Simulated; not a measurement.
**As₂CO₃: competing structures**

Method: DFT PBE, scalar-relativistic, plane waves, PAW. All cells share a 420 eV cutoff and Γ-centred k meshes spaced at most about 0.3 Å⁻¹ (about 0.25 or finer for metals, 2π included). No spin polarisation.

Energies over the elements count from the elements' standard structures at the same level (O₂ as a molecule), with no fitted energy shifts.

All energies are static (0 K, no zero-point motion). Only the structures computed here compete, so a lower one can exist. Weakly bound directions are ill-defined at this level, which has no dispersion term (P-3m1 at 17.0 Å³/atom, P-3m1 at 10.6 Å³/atom), and this can change margins and order among such cells. The zero gap of P-4m2, P-3m1 at 17.0 Å³/atom, P-3m1 at 10.6 Å³/atom, P6/mmm may come from the functional, which often closes small gaps. The reference forms of As and C are held partly by dispersion forces, which this level lacks.

Invented guesses were relaxed alike, and ends that match in structure were merged. ΔE counts from the first row. Coordination counts O atoms around As and C (those within 1.25 times the shortest such distance or 1.15 times the sum of covalent radii, 1.27 where that leaves under three; a plus sign parts nearer from farther groups; the shortest distance is added where it exceeds 1.18 times the sum of covalent radii; a slash parts the counts of unlike sites). The ends were matched against large subsets of the Crystallography Open Database and the Materials Project, so a missing match doesn't prove that a structure is unreported.

| # | reached from | type and space group | atoms | Å³/atom | coordination | ΔE (meV/atom) | gap on mesh (eV) | in databases |
| --- | --- | --- | --- | --- | --- | --- | --- | --- |
| 1 | Hf2CuSb3 type (P-4m2) | P-4m2 (No. 115) | 6 | 10.4 | As 7 from 2.2 Å, C 4 from 2.2 Å | 0 | 0.00 | no match |
| 2 | CsAu3Se2 type (P-3m1) | P-3m1 (No. 164) | 6 | 17.0 | As 3, C 12 from 3.4 Å | 31 | 0.00 | no match |
| 3 | Li3NdSb2 type (P-3m1) | P-3m1 (No. 164) | 6 | 10.6 | As 1, C 2 from 2.2 Å | 222 | 0.00 | no match |
| 4 | LaAl2Pt3 type (P6/mmm) | P6/mmm (No. 191) | 6 | 13.0 | As 6, C 12 from 3.1 Å | 340 | 0.00 | no match |
| 5 | random cell | P4/mmm (No. 123) | 6 | 15.6 | As 4+4 from 2.7 Å, C 4 from 1.9 Å | 978 | 0.00 | no match |
| 6 | random cell | Pmmm (No. 47) | 6 | 19.3 | As 2/2 from 2.6 Å, C 4 from 2.6 Å | 1088 | 0.00 | no match |

The lowest: Space group P-4m2 (No. 115), tetragonal, a = 3.066 Å, c = 6.656 Å. As has 5 O at 2.22–2.26 Å, 2 C at 2.44 Å and 2 O at 2.44 Å; C is surrounded by 4 O at 2.17 Å and 4 As at 2.44 Å; O on a site of symmetry -4m2 is surrounded by 4 C at 2.17 Å and 4 As at 2.44 Å; O on a site of symmetry 2mm is surrounded by 5 As at 2.22–2.26 Å. Its energy over the elements is +0.51 eV/atom. It can't be a ground state, since the elements alone are lower. An observed structure of this formula, if there is one, may be missing.

```yaml
crystal:
  lattice:
    - [3.06577, 0.00000, 0.00000]
    - [0.00000, 3.06577, 0.00000]
    - [0.00000, 0.00000, 6.65642]
  atoms:
    - { symbol: As, position: [0.00000, 0.50000, 0.71447] }
    - { symbol: As, position: [0.50000, 0.00000, 0.28553] }
    - { symbol: C, position: [0.00000, 0.00000, 0.00000] }
    - { symbol: O, position: [0.50000, 0.50000, 0.00000] }
    - { symbol: O, position: [0.00000, 0.50000, 0.38088] }
    - { symbol: O, position: [0.50000, 0.00000, 0.61912] }
```

The second: Space group P-3m1 (No. 164), trigonal, a = 5.334 Å, c = 4.135 Å. As is surrounded by 3 O at 1.78 Å and 3 C at 3.29 Å; C is surrounded by 6 As at 3.29 Å and 12 O at 3.37 Å (long against the sum of covalent radii); O is surrounded by 2 As at 1.78 Å, 4 O at 2.67 Å and 4 C at 3.37 Å. The shortest distance is 2.17 Å (C–O) in the first and 1.78 Å (As–O) in the second. Cells relaxed within their symmetry can be saddle points.

```cif
data_structure
_symmetry_space_group_name_H-M 'P-3m1'
_symmetry_Int_Tables_number 164
_cell_length_a 5.3338
_cell_length_b 5.3338
_cell_length_c 4.1355
_cell_angle_alpha 90.000
_cell_angle_beta 90.000
_cell_angle_gamma 120.000
_cell_volume 101.89
loop_
_atom_site_label
_atom_site_type_symbol
_atom_site_symmetry_multiplicity
_atom_site_Wyckoff_symbol
_atom_site_fract_x
_atom_site_fract_y
_atom_site_fract_z
_atom_site_occupancy
As1 As 2 d 0.66667 0.33333 0.21808 1
C1 C 1 b 0.00000 0.00000 0.50000 1
O1 O 3 e 0.50000 0.00000 0.00000 1
```

Some structure types and database cells were kept out of the candidates from the start, so a known form may be missing.
